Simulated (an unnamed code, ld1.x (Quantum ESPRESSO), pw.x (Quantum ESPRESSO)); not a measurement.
**pw.x on bcc B: one setting changed**

Potential: norm-conserving RRKJ (Kleinman–Bylander form), ld1.x (Quantum ESPRESSO) 7.5, PBEsol; core [He], reference 2s2 2p1; waves: 2s (bound): rc 1.30 bohr; 2p (bound): rc 1.90 bohr; 3d channel at 0.1 Ry: rc 1.80 bohr; local part: all-electron potential smoothed inside 1.25 bohr (lloc = -1); core correction: none.

The reference run (k-mesh 18³, cutoffs 55/220 Ry, Fermi–Dirac 0.01 Ry, mixing_beta 0.4, conv_thr 1e-9, no spin) gives -3.10 GPa at 6.098 Å³/atom, where all-electron LAPW gives -1.07 GPa. This run, with its own iteration cap, changes ecutrho/ecutwfc to 1, a wrong or extreme entry chosen on purpose.

```
&control
  calculation='scf', prefix='x', pseudo_dir='./', outdir='./tmp', tstress=.true., disk_io='none'
/
&system
  ibrav=0, nat=1, ntyp=1, ecutwfc=55, ecutrho=55, nbnd=8,
  occupations='smearing', smearing='fd', degauss=0.01
/
&electrons
  conv_thr=1e-09, mixing_beta=0.4, electron_maxstep=70
/
ATOMIC_SPECIES
B 1.0 B.UPF
CELL_PARAMETERS angstrom
  -1.15091295 1.15091295 1.15091295
  1.15091295 -1.15091295 1.15091295
  1.15091295 1.15091295 -1.15091295
ATOMIC_POSITIONS crystal
B 0.0000 0.0000 0.0000
K_POINTS automatic
18 18 18 0 0 0
```

```bash
pw.x < B.scf.in > B.scf.out
```

How does the run end?

It stops with "set_cutoff: ecutrho <= ecutwfc?!?".

```
Error in routine set_cutoff (1):
     ecutrho <= ecutwfc?!?
```

The run took about 0.5 s on one core of a shared server CPU.
